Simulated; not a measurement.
Input, command and steps of a relaxation.

```yaml
crystal:
  lattice:
    - [0.0, -4.53280779, 2.94632506]
    - [-4.53280779, 0.0, 2.94632506]
    - [-4.53280779, -4.53280779, -2.94632506]
  atoms:
    - { symbol: O, position: [0.2296922035, 0.2324582862, 0.4628199824] }
    - { symbol: O, position: [0.5643244953, 0.5663827497, 0.1314180715] }
    - { symbol: O, position: [0.8987337968, 0.8913936387, 0.7938900501] }
    - { symbol: O, position: [0.0973726635, 0.1079453532, 0.2034039093] }
    - { symbol: O, position: [0.4341330551, 0.43330569, 0.869786637] }
    - { symbol: O, position: [0.7636086837, 0.7707842019, 0.5380209903] }
    - { symbol: O, position: [0.6406306206, 0.0237436593, 0.1706835385] }
    - { symbol: O, position: [0.9734009588, 0.3621635259, 0.835727079] }
    - { symbol: O, position: [0.3058709759, 0.6974393418, 0.4975707098] }
    - { symbol: O, position: [0.0247970032, 0.634823363, 0.1681828558] }
    - { symbol: O, position: [0.3672386591, 0.9711715684, 0.8325630533] }
    - { symbol: O, position: [0.6923679476, 0.3049787448, 0.4936000391] }
    - { symbol: Mo, position: [0.3369210363, 0.325212909, 0.665144748] }
    - { symbol: Mo, position: [0.3352282602, 0.3298270851, 0.1721008406] }
    - { symbol: Mo, position: [0.6675861838, 0.6611647697, 0.8292273601] }
    - { symbol: Sn, position: [0.6664856757, 0.6618673088, 0.3371450357] }
    - { symbol: Sn, position: [0.995853902, 0.9947405297, 0.0008195725] }
    - { symbol: Sn, position: [0.0001322977, 0.9992611377, 0.5001203323] }
  symmetry: { detect: false }
basis:
  ecutwfc: 420
kpoints:
  mp_grid: { grid: [3, 3, 2], shift: [0.0, 0.0, 0.5] }
hamiltonian:
  xc: pbe
scf:
  occupations: { method: gaussian, width: 0.1 }
  lower_state_search: "off"
output:
  forces: true
  stress: true
  eigenvalues: true
relax:
  adjacent_minimum: "off"
  f_tol: 0.04
  max_steps: 50
  cell: { stress_tol: 0.3 }
```

```bash
dft run input.yaml --threads 4 --pin off --max-ram 9216MiB --backend cpu --events-out ev --progress --plain --runs-dir out
```

All numbers below come from DFT PBE, scalar-relativistic, plane waves, PAW.

Of 13 frames 10 are shown, positions in Å and forces in eV/Å; the SCF threshold varies from step to step. Steps run on the plane waves of an earlier cell, with a Pulay correction in the pressure. The basis is chosen afresh for the last frame, the zero of the energies, and can be on the way; energy and pressure step there, also at an unchanged geometry. Here that happened at step 9 (-21 meV/atom, 2.4 GPa); the frames before carry an error of that size. The mark taken_back stands on steps that the optimiser undid.

```xyz
18
Lattice="0.0000 -4.5328 2.9463 -4.5328 0.0000 2.9463 -4.5328 -4.5328 -2.9463" Properties=species:S:1:pos:R:3:forces:R:3 pbc="T T T" step=1 free_energy_over_end_meV_per_atom=411.51 pressure_GPa=58.60
O    -3.1516   -3.1390   -0.0020   -1.5020   -1.3780    0.4900
O    -3.1630   -3.1537    2.9442   -0.7370   -0.5210   -0.2050
O    -7.6391   -7.6723    2.9352   -1.0330   -0.8940   -0.5440
O    -1.4113   -1.3634    0.0056    0.8080    0.6020    0.9520
O    -5.9067   -5.9104   -0.0069    2.5670    2.5020   -0.2860
O    -5.9326   -5.9000    2.9356    0.4980    0.3730   -0.3690
O    -0.8813   -3.6775    1.4546   -2.2270    2.1940   -0.0060
O    -5.4298   -8.2004    1.4727   -0.7490    1.2180    0.8270
O    -5.4168   -3.6418    1.4901   -0.3320    0.4100   -1.3790
O    -3.6399   -0.8747    1.4479    1.9420   -2.2460    0.4680
O    -8.1760   -5.4385    1.4904    1.3520   -1.1500    0.0390
O    -3.6198   -5.3758    1.4842    1.1620   -1.3100   -1.3340
Mo   -4.4891   -4.5422   -0.0089   -1.7360    0.0090   -0.3480
Mo   -2.2751   -2.2996    1.4524    0.2330    0.3440    3.9460
Mo   -6.7557   -6.7848    1.4718   -0.5910   -0.4840   -3.9260
Sn   -4.5283   -4.5493    2.9204   -0.2890    0.4510    0.5660
Sn   -4.5127   -4.5177    5.8625    0.2730   -0.3770    1.2370
Sn   -6.7964   -2.2675    1.4710    0.3600    0.2580   -0.1270
18
Lattice="-0.0104 -4.7151 3.0876 -4.7173 -0.0098 3.0884 -4.7302 -4.7291 -3.0931" Properties=species:S:1:pos:R:3:forces:R:3 pbc="T T T" step=2 free_energy_over_end_meV_per_atom=80.72 pressure_GPa=10.10
O    -3.2799   -3.2675    0.0469   -0.5170   -0.5590    0.2730
O    -3.3341   -3.3112    3.0744   -0.2490   -0.2700   -0.0240
O    -7.9681   -7.9869    3.0317   -0.3050   -0.2480   -0.4030
O    -1.4744   -1.4509    0.0545    0.1550    0.0140    0.5040
O    -6.1016   -6.1048   -0.0140    1.2250    1.1160   -0.0400
O    -6.2070   -6.1890    3.0244    0.2050    0.0930   -0.2350
O    -0.9530   -3.8102    1.5437   -0.9580    0.8410    0.0460
O    -5.6604   -8.5060    1.5470   -0.2270    0.6360    0.6350
O    -5.6378   -3.8122    1.5320    0.1550   -0.1080   -0.6960
O    -3.7908   -0.9519    1.5414    0.7380   -0.9490    0.1860
O    -8.4966   -5.6720    1.5646    0.6900   -0.3370    0.3650
O    -3.7954   -5.6154    1.5218    0.1600   -0.2690   -0.6430
Mo   -4.6805   -4.7150   -0.0314   -0.6740    0.0310   -0.0790
Mo   -2.3704   -2.3876    1.6058    0.2030    0.3730    2.1330
Mo   -7.0560   -7.0777    1.4498   -0.3870   -0.2190   -2.4140
Sn   -4.7453   -4.7605    3.0656   -0.4360   -0.2010    0.1220
Sn   -4.7092   -4.7131    6.1628    0.1530   -0.0930    0.3730
Sn   -7.0754   -2.3824    1.5388    0.0700    0.1490   -0.1040
18
Lattice="-0.0457 -4.8006 3.0655 -4.8056 -0.0442 3.0678 -4.8704 -4.8683 -3.0994" Properties=species:S:1:pos:R:3:forces:R:3 pbc="T T T" step=4 free_energy_over_end_meV_per_atom=33.41 pressure_GPa=-0.31 taken_back
O    -3.3025   -3.4650    0.1092   -0.2360    0.1470   -0.2870
O    -3.4225   -3.5053    3.0069   -0.3360   -0.3610    0.4940
O    -8.1097   -8.2770    2.9035   -0.4240   -0.0480   -0.1820
O    -1.5828   -1.4418    0.1187    0.1480   -0.1940    0.0790
O    -6.2309   -6.1498   -0.0634    0.4100    0.3600   -0.2970
O    -6.4750   -6.3333    2.9605    0.2120   -0.0480   -0.2190
O    -1.0339   -3.8501    1.5669    0.0900    0.1770   -0.0120
O    -5.7656   -8.5611    1.5513   -0.0440   -0.0100   -0.1780
O    -5.7004   -3.8687    1.4666   -0.1540   -0.1530   -0.0360
O    -3.9553   -1.1243    1.5739    0.1030    0.0500   -0.0290
O    -8.6236   -5.8424    1.5487   -0.1480   -0.1410   -0.2210
O    -4.0143   -5.8551    1.4777    0.0150    0.0670   -0.1180
Mo   -4.7692   -4.7897   -0.0437   -0.2020   -0.1530    0.0330
Mo   -2.4238   -2.4120    1.7103    0.2020    0.1990    0.2770
Mo   -7.2669   -7.2764    1.2278   -0.0320    0.0860   -0.1300
Sn   -4.9983   -4.9754    3.0508    0.4260    0.3370    0.1210
Sn   -4.7721   -4.7617    6.1529   -0.6360   -0.8020   -0.0140
Sn   -7.2798   -2.5215    1.4831    0.6030    0.4860    0.7180
18
Lattice="-0.0247 -4.7989 3.0635 -4.7993 -0.0251 3.0627 -4.8554 -4.8540 -3.1103" Properties=species:S:1:pos:R:3:forces:R:3 pbc="T T T" step=5 free_energy_over_end_meV_per_atom=22.94 pressure_GPa=-0.69
O    -3.3525   -3.3600    0.0887   -0.1890   -0.1870   -0.1110
O    -3.4642   -3.4680    3.0853    0.1630    0.1480   -0.1790
O    -8.1789   -8.1850    2.9017   -0.0360   -0.0440   -0.1010
O    -1.5093   -1.5149    0.1215    0.0900    0.0990    0.0790
O    -6.1446   -6.1506   -0.1002   -0.0930   -0.0850    0.0120
O    -6.3646   -6.3674    2.9107    0.2630    0.2520    0.1890
O    -1.0707   -3.8950    1.5605   -0.0570    0.0220    0.0670
O    -5.7747   -8.5846    1.5179   -0.0350    0.0110   -0.0270
O    -5.7443   -3.9096    1.4495    0.0100   -0.0090   -0.0320
O    -3.8918   -1.0779    1.5607    0.0380   -0.0590    0.0690
O    -8.5815   -5.7811    1.5204    0.0390   -0.0520   -0.0790
O    -3.9052   -5.7538    1.4472    0.0300   -0.0130   -0.0060
Mo   -4.7519   -4.7619   -0.0690   -0.0500    0.0190    0.0890
Mo   -2.4084   -2.4153    1.7423    0.0230    0.0360    0.2430
Mo   -7.2353   -7.2419    1.2448   -0.1170   -0.0890   -0.3930
Sn   -4.9261   -4.9348    3.0362   -0.0790   -0.0600   -0.0370
Sn   -4.8081   -4.8125    6.1393   -0.0060   -0.0330    0.1260
Sn   -7.2337   -2.4699    1.4834    0.0050    0.0460    0.0910
18
Lattice="-0.0306 -4.8063 3.0623 -4.8064 -0.0304 3.0625 -4.8503 -4.8505 -3.0832" Properties=species:S:1:pos:R:3:forces:R:3 pbc="T T T" step=6 free_energy_over_end_meV_per_atom=21.86 pressure_GPa=0.06
O    -3.3705   -3.3765    0.0883    0.0650    0.0680   -0.0560
O    -3.4651   -3.4710    3.0522   -0.0860   -0.0850    0.0580
O    -8.1865   -8.1945    2.9142   -0.0380   -0.0330   -0.0350
O    -1.5006   -1.5063    0.1382   -0.0060   -0.0100   -0.0350
O    -6.1508   -6.1599   -0.0713   -0.0140    0.0010   -0.0020
O    -6.3545   -6.3629    2.9443   -0.0350   -0.0320   -0.0190
O    -1.0732   -3.8941    1.5693    0.0360   -0.0200    0.0040
O    -5.7912   -8.5938    1.5426   -0.0510    0.0250   -0.0640
O    -5.7511   -3.9116    1.4627   -0.0100   -0.0250    0.0130
O    -3.8882   -1.0792    1.5705   -0.0140    0.0320    0.0030
O    -8.5870   -5.7977    1.5438    0.0220   -0.0440   -0.0760
O    -3.9026   -5.7569    1.4617   -0.0340   -0.0080    0.0200
Mo   -4.7622   -4.7686   -0.0459    0.0280    0.0100   -0.0290
Mo   -2.4083   -2.4150    1.7408   -0.0160   -0.0040    0.1720
Mo   -7.2493   -7.2552    1.2482    0.1410    0.1270    0.1470
Sn   -4.9306   -4.9380    3.0473   -0.0580   -0.0700    0.0050
Sn   -4.8188   -4.8238    6.1477    0.0440    0.0290    0.0100
Sn   -7.2360   -2.4680    1.5035    0.0270    0.0410   -0.1160
18
Lattice="-0.0307 -4.8042 3.0645 -4.8041 -0.0306 3.0645 -4.8492 -4.8493 -3.0867" Properties=species:S:1:pos:R:3:forces:R:3 pbc="T T T" step=8 free_energy_over_end_meV_per_atom=21.62 pressure_GPa=0.00
O    -3.3652   -3.3719    0.0828    0.0000    0.0010   -0.0050
O    -3.4665   -3.4732    3.0659   -0.0080   -0.0080   -0.0030
O    -8.1845   -8.1915    2.9118    0.0000    0.0010   -0.0020
O    -1.5013   -1.5078    0.1389   -0.0020   -0.0040   -0.0090
O    -6.1486   -6.1560   -0.0758    0.0060    0.0080    0.0070
O    -6.3547   -6.3617    2.9429    0.0010    0.0010    0.0020
O    -1.0746   -3.8958    1.5729   -0.0010   -0.0030   -0.0020
O    -5.7878   -8.5878    1.5377   -0.0020    0.0010   -0.0020
O    -5.7495   -3.9135    1.4614   -0.0030    0.0020    0.0050
O    -3.8890   -1.0813    1.5730   -0.0020   -0.0020   -0.0020
O    -8.5808   -5.7946    1.5377    0.0000   -0.0020   -0.0020
O    -3.9063   -5.7563    1.4613    0.0010   -0.0020    0.0050
Mo   -4.7561   -4.7629   -0.0488   -0.0020   -0.0050   -0.0100
Mo   -2.4092   -2.4161    1.7521    0.0000    0.0010    0.0160
Mo   -7.2426   -7.2494    1.2527    0.0050    0.0040    0.0030
Sn   -4.9319   -4.9389    3.0497    0.0000   -0.0010    0.0060
Sn   -4.8161   -4.8228    6.1518    0.0080    0.0070    0.0020
Sn   -7.2311   -2.4646    1.4999   -0.0020    0.0010   -0.0110
18
Lattice="-0.0307 -4.8042 3.0645 -4.8041 -0.0306 3.0645 -4.8492 -4.8493 -3.0867" Properties=species:S:1:pos:R:3:forces:R:3 pbc="T T T" step=9 free_energy_over_end_meV_per_atom=1.09 pressure_GPa=2.36
O    -3.3652   -3.3719    0.0828    0.0000    0.0000    0.0010
O    -3.4665   -3.4732    3.0659   -0.0050   -0.0050   -0.0060
O    -8.1845   -8.1915    2.9118    0.0040    0.0050   -0.0080
O    -1.5013   -1.5078    0.1389   -0.0080   -0.0100   -0.0040
O    -6.1486   -6.1560   -0.0758    0.0080    0.0100    0.0080
O    -6.3547   -6.3617    2.9429   -0.0010   -0.0010   -0.0010
O    -1.0746   -3.8958    1.5729   -0.0020   -0.0030   -0.0030
O    -5.7878   -8.5878    1.5377   -0.0020    0.0020    0.0050
O    -5.7495   -3.9135    1.4614    0.0020    0.0000    0.0030
O    -3.8890   -1.0813    1.5730   -0.0030   -0.0030   -0.0030
O    -8.5808   -5.7946    1.5377    0.0020   -0.0020    0.0050
O    -3.9063   -5.7563    1.4613   -0.0010    0.0020    0.0030
Mo   -4.7561   -4.7629   -0.0488   -0.0010   -0.0040   -0.0140
Mo   -2.4092   -2.4161    1.7521    0.0000    0.0020    0.0160
Mo   -7.2426   -7.2494    1.2527    0.0060    0.0040    0.0040
Sn   -4.9319   -4.9389    3.0497   -0.0050   -0.0060    0.0040
Sn   -4.8161   -4.8228    6.1518    0.0080    0.0070    0.0020
Sn   -7.2311   -2.4646    1.4999   -0.0010    0.0020   -0.0110
18
Lattice="-0.0344 -4.8236 3.0678 -4.8237 -0.0343 3.0679 -4.8750 -4.8750 -3.0940" Properties=species:S:1:pos:R:3:forces:R:3 pbc="T T T" step=10 free_energy_over_end_meV_per_atom=0.65 pressure_GPa=0.26
O    -3.3859   -3.3931    0.0832    0.0060    0.0070   -0.0240
O    -3.4819   -3.4893    3.0684    0.0650    0.0650    0.0120
O    -8.2274   -8.2345    2.9118    0.0510    0.0520   -0.0090
O    -1.5107   -1.5172    0.1374   -0.0390   -0.0400    0.0160
O    -6.1793   -6.1854   -0.0786   -0.0250   -0.0270    0.0000
O    -6.3856   -6.3918    2.9425   -0.0140   -0.0150    0.0100
O    -1.0820   -3.9123    1.5735   -0.0100    0.0170    0.0140
O    -5.8196   -8.6281    1.5367    0.0040   -0.0170   -0.0050
O    -5.7765   -3.9339    1.4606    0.0340   -0.0390   -0.0120
O    -3.9059   -1.0893    1.5736    0.0170   -0.0100    0.0130
O    -8.6217   -5.8266    1.5367   -0.0180    0.0040   -0.0040
O    -3.9276   -5.7837    1.4605   -0.0390    0.0340   -0.0130
Mo   -4.7797   -4.7863   -0.0492   -0.0110   -0.0130   -0.0280
Mo   -2.4200   -2.4268    1.7562    0.0000   -0.0010   -0.0030
Mo   -7.2786   -7.2853    1.2501   -0.0170   -0.0170    0.0080
Sn   -4.9559   -4.9627    3.0505   -0.0170   -0.0170    0.0300
Sn   -4.8398   -4.8465    6.1581    0.0070    0.0080    0.0070
Sn   -7.2654   -2.4828    1.4980    0.0070    0.0070   -0.0100
18
Lattice="-0.0341 -4.8290 3.0687 -4.8289 -0.0341 3.0687 -4.8786 -4.8786 -3.0927" Properties=species:S:1:pos:R:3:forces:R:3 pbc="T T T" step=12 free_energy_over_end_meV_per_atom=0.69 pressure_GPa=-0.01
O    -3.3903   -3.3973    0.0791    0.0010    0.0010    0.0020
O    -3.4826   -3.4897    3.0712    0.0020    0.0020    0.0010
O    -8.2302   -8.2372    2.9135    0.0010    0.0010    0.0000
O    -1.5154   -1.5222    0.1386    0.0010    0.0010    0.0040
O    -6.1860   -6.1928   -0.0778    0.0040    0.0040    0.0040
O    -6.3908   -6.3977    2.9468   -0.0030   -0.0030   -0.0010
O    -1.0828   -3.9156    1.5766   -0.0050    0.0050   -0.0010
O    -5.8254   -8.6381    1.5377    0.0000   -0.0020   -0.0010
O    -5.7798   -3.9403    1.4607    0.0020   -0.0030   -0.0030
O    -3.9088   -1.0898    1.5766    0.0050   -0.0050   -0.0010
O    -8.6313   -5.8324    1.5377   -0.0020    0.0000   -0.0010
O    -3.9334   -5.7868    1.4607   -0.0030    0.0020   -0.0030
Mo   -4.7853   -4.7922   -0.0487   -0.0040   -0.0050    0.0080
Mo   -2.4229   -2.4297    1.7565   -0.0030   -0.0030    0.0050
Mo   -7.2843   -7.2912    1.2535    0.0000    0.0000   -0.0070
Sn   -4.9603   -4.9672    3.0543    0.0000    0.0010    0.0010
Sn   -4.8423   -4.8492    6.1605    0.0000    0.0000   -0.0060
Sn   -7.2712   -2.4832    1.5001    0.0020    0.0020   -0.0020
18
Lattice="-0.0341 -4.8290 3.0687 -4.8289 -0.0341 3.0687 -4.8786 -4.8786 -3.0927" Properties=species:S:1:pos:R:3:forces:R:3 pbc="T T T" step=13 free_energy_over_end_meV_per_atom=0.00 pressure_GPa=0.01
O    -3.3903   -3.3973    0.0791    0.0010    0.0010    0.0020
O    -3.4826   -3.4897    3.0712    0.0020    0.0030    0.0000
O    -8.2302   -8.2372    2.9135    0.0020    0.0020    0.0000
O    -1.5154   -1.5222    0.1386    0.0010    0.0010    0.0040
O    -6.1860   -6.1928   -0.0778    0.0050    0.0050    0.0040
O    -6.3908   -6.3977    2.9468   -0.0030   -0.0030   -0.0010
O    -1.0828   -3.9156    1.5766   -0.0050    0.0050   -0.0010
O    -5.8254   -8.6381    1.5377    0.0000   -0.0020   -0.0010
O    -5.7798   -3.9403    1.4607    0.0020   -0.0030   -0.0030
O    -3.9088   -1.0898    1.5766    0.0050   -0.0050   -0.0010
O    -8.6313   -5.8324    1.5377   -0.0020    0.0000   -0.0010
O    -3.9334   -5.7868    1.4607   -0.0030    0.0020   -0.0030
Mo   -4.7853   -4.7922   -0.0487   -0.0040   -0.0040    0.0080
Mo   -2.4229   -2.4297    1.7565   -0.0030   -0.0030    0.0050
Mo   -7.2843   -7.2912    1.2535    0.0000    0.0000   -0.0060
Sn   -4.9603   -4.9672    3.0543    0.0000    0.0000    0.0020
Sn   -4.8423   -4.8492    6.1605    0.0000    0.0000   -0.0060
Sn   -7.2712   -2.4832    1.5001    0.0020    0.0020   -0.0020
```

The run took 95 s on 4 threads of Arm Neoverse V1, with other jobs on the host, peak memory 0.76 GiB.

The k mesh is coarse.